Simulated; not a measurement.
## Kick test of a cell of LiPdC

It was reached by relaxing an invented guess, and it needn't be the stable form of this composition.

All numbers below come from DFT PBE, scalar-relativistic, plane waves, PAW. Plane waves to 420 eV, a k mesh through Γ of 12×12×4 on the computed 6-atom cell and Gaussian smearing (0.10 eV); no spin polarisation.

The cell below (6 atoms, space group P6_3mc (No. 186)) is relaxed within its symmetry.

```
CELL_PARAMETERS angstrom
3.17947 0.00000 0.00000
-1.58973 2.75350 0.00000
0.00000 0.00000 8.88802
ATOMIC_POSITIONS crystal
Li 0.00000 0.00000 0.03537
Li 0.00000 0.00000 0.53537
Pd 0.33333 0.66667 0.26769
Pd 0.66667 0.33333 0.76769
C 0.33333 0.66667 0.67964
C 0.66667 0.33333 0.17964
```

For the test a repeat of it with 12 atoms (edges 3.18, 5.51, 8.89 Å) was strained at random (σ = 1.5 % a component), the atoms were moved at random (σ = 0.10 Å), and all was relaxed again on a coarse 6×4×4 mesh (in the run’s order of axes) with 0.20 eV smearing, with no symmetry imposed.

Q: Is the structure stable against such a distortion?

A: It returns, within 1 meV/atom of the unmoved cell on that mesh and with the same symmetry when read at 0.1 Å (P1 at 0.01 Å, so small strains and shifts remain). No instability shows in this cell; modes of other wave vectors, which need another repeat, aren't tested.

Wall time of the runs, where recorded: PBE single point (12 atoms), 7.3 s; PBE cell relaxation (2 runs, 6 to 12 atoms), 7.3 to 82 s each. They ran on one thread of AMD EPYC 9R45 (Zen 5). The times give a sense of scale, and aren't a controlled comparison. The hosts were shared, and the program was a development build.
